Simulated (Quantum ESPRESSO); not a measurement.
A run of Quantum ESPRESSO 7.5:

File pw.in:

```
&CONTROL
  calculation = 'relax'
  prefix = 'pwscf'
  outdir = './tmp'
  pseudo_dir = './pseudo'
  tprnfor = .true.
  disk_io = 'low'
  nstep = 40
  forc_conv_thr = 0.0004
  etot_conv_thr = 1d-05
/
&SYSTEM
  ibrav = 0
  nat = 12
  ntyp = 2
  ecutwfc = 58
  nbnd = 37
  occupations = 'smearing'
  smearing = 'gaussian'
  degauss = 0.00367493
/
&ELECTRONS
  conv_thr = 2.4d-09
  electron_maxstep = 120
  mixing_beta = 0.5
/
&IONS
  ion_dynamics = 'bfgs'
/
ATOMIC_SPECIES
Cl    35.4500 Cl.upf
Si    28.0850 Si.upf
CELL_PARAMETERS angstrom
   3.8422768300    0.0000000000    0.0000000000
  -1.9211384100    3.3275093400    0.0000000000
   0.0000000000    0.0000000000   30.4531250400
ATOMIC_POSITIONS crystal
Cl     0.0000000000    0.0000000000    0.7865572100
Si     0.0000000000    0.0000000000    0.7189122600
Si     0.3333333300    0.6666666700    0.6931578800
Si     0.3333333300    0.6666666700    0.6158947300
Si     0.6666666700    0.3333333300    0.5901403400
Si     0.6666666700    0.3333333300    0.5128771900
Si     0.0000000000    0.0000000000    0.4871228100
Si     0.0000000000    0.0000000000    0.4098596600
Si     0.3333333300    0.6666666700    0.3841052700
Si     0.3333333300    0.6666666700    0.3068421200
Si     0.6666666700    0.3333333300    0.2810877400
Cl     0.6666666700    0.3333333300    0.2134427900
K_POINTS automatic
8 8 1 0 0 0
```

Potentials or basis: PseudoDojo 0.4.1 SR PBEsol standard.

Launch:

```bash
$ OMP_NUM_THREADS=1 mpirun -n 4 pw.x -nk 2 -in pw.in > pw.out
```

Hardware: 4 MPI ranks on Intel(R) Xeon(R) Platinum 8375C CPU @ 2.90GHz (Ice Lake), on a shared host.

Estimate the wall time of this run.

Run time: 18 min on 4 MPI ranks on Intel(R) Xeon(R) Platinum 8375C CPU @ 2.90GHz (Ice Lake), on a shared host, peak memory 0.72 GiB a rank. Counts: scf iterations 132, k pools 2, bands 37, ion steps 15, k points 10, g dense 157113.
